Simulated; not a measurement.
## Sb started on a Ba site and Ba started on a Zr site, 3.62 Å apart on the ideal sites in cubic perovskite BaZrO3, 40 atoms, charge 0

All numbers come from an electronic-structure code (PAW, plane waves, no spin–orbit coupling) at the single k point (¼, ¼, ¼) without its symmetry partners. The atoms were relaxed with PBEsol in a fixed cell; other functionals are single points on those atoms unless said otherwise. The valence top and gap of the host come from its small cell on a dense mesh, with the band extrema sought between the mesh points, lined up by the mean potential, PBEsol gap 3.17 eV, r²SCAN gap 3.78 eV.

Relaxed structure:

```yaml
crystal:
  lattice:
    - [8.36196, 0.00000, 0.00000]
    - [0.00000, 8.36196, 0.00000]
    - [0.00000, 0.00000, 8.36196]
  atoms:
    - { symbol: Ba, position: [0.98004, 0.97936, 0.97944] }
    - { symbol: Ba, position: [0.98926, 0.98684, 0.51184] }
    - { symbol: Ba, position: [0.98753, 0.51161, 0.98846] }
    - { symbol: Ba, position: [0.98571, 0.49830, 0.50346] }
    - { symbol: Ba, position: [0.51199, 0.98841, 0.98723] }
    - { symbol: Ba, position: [0.50386, 0.98506, 0.49834] }
    - { symbol: Ba, position: [0.49853, 0.50314, 0.98517] }
    - { symbol: Ba, position: [0.21828, 0.21814, 0.21859] }
    - { symbol: Sb, position: [0.44603, 0.44497, 0.44520] }
    - { symbol: Zr, position: [0.25098, 0.24871, 0.74583] }
    - { symbol: Zr, position: [0.24927, 0.74558, 0.25055] }
    - { symbol: Zr, position: [0.25286, 0.74733, 0.74082] }
    - { symbol: Zr, position: [0.74617, 0.25049, 0.24875] }
    - { symbol: Zr, position: [0.74133, 0.25231, 0.74755] }
    - { symbol: Zr, position: [0.74793, 0.74072, 0.25233] }
    - { symbol: Zr, position: [0.74299, 0.74251, 0.74260] }
    - { symbol: O, position: [0.23326, 0.33875, 0.96031] }
    - { symbol: O, position: [0.32408, 0.24422, 0.50685] }
    - { symbol: O, position: [0.25829, 0.71572, 0.99931] }
    - { symbol: O, position: [0.23436, 0.79553, 0.50335] }
    - { symbol: O, position: [0.78142, 0.23864, 0.00406] }
    - { symbol: O, position: [0.68206, 0.28583, 0.50732] }
    - { symbol: O, position: [0.74254, 0.76304, 0.00115] }
    - { symbol: O, position: [0.77268, 0.75057, 0.50135] }
    - { symbol: O, position: [0.96015, 0.23291, 0.33995] }
    - { symbol: O, position: [0.99966, 0.25770, 0.71600] }
    - { symbol: O, position: [0.00454, 0.78055, 0.23867] }
    - { symbol: O, position: [0.00160, 0.74205, 0.76311] }
    - { symbol: O, position: [0.50717, 0.32337, 0.24420] }
    - { symbol: O, position: [0.50374, 0.23371, 0.79581] }
    - { symbol: O, position: [0.50781, 0.68207, 0.28523] }
    - { symbol: O, position: [0.50179, 0.77220, 0.75053] }
    - { symbol: O, position: [0.33947, 0.96003, 0.23309] }
    - { symbol: O, position: [0.23906, 0.00397, 0.78072] }
    - { symbol: O, position: [0.24491, 0.50670, 0.32371] }
    - { symbol: O, position: [0.28551, 0.50718, 0.68265] }
    - { symbol: O, position: [0.71620, 0.99920, 0.25770] }
    - { symbol: O, position: [0.76358, 0.00118, 0.74202] }
    - { symbol: O, position: [0.79614, 0.50317, 0.23377] }
    - { symbol: O, position: [0.75086, 0.50130, 0.77223] }
```

Chemical potentials μ are those of reference phases of the elements at zero temperature by the same functional (the usual solids, diamond for C, grey Sn, and the molecules H2, N2, O2, F2, Cl2, Br2 and S8).

```tsv
functional	E(defect) − E(host) − Σ nμ + q·E_VBM (eV)	monopole (eV)	alignment (eV)	formation energy at E_F = VBM (eV)	moment (μB)	wall time, shared host
PBEsol	11.35	0.00	0.00	11.35	1.0	77 s on 8 threads of EPYC 9R45 (relaxation)
r²SCAN	12.85	0.00	0.00	12.85	1.0	18 s on 8 threads of EPYC 9R45
```

r²SCAN one-electron levels near the gap (the ten most localised at most), from the host's valence top:

```tsv
level (eV)	spin	filling	atoms sharing it	element of the atom with most weight
-0.28	up	1.00	13.2	spread
-0.25	down	1.00	13.4	spread
-0.17	up	1.00	19.5	spread
-0.16	up	1.00	16.4	spread
-0.16	down	1.00	19.4	spread
-0.15	up	1.00	14.0	spread
-0.11	down	1.00	16.6	spread
-0.05	down	1.00	16.2	spread
0.64	up	1.00	7.5	Sb
1.48	down	0.00	6.8	Sb
```

All elements are taken at their own reference at once; growth conditions shift these energies, within the limits that competing phases set.

The ideal cubic host may itself distort, and that gain is in these energies.

One k point and a cell of this size can leave errors of several tenths of an eV in such numbers.
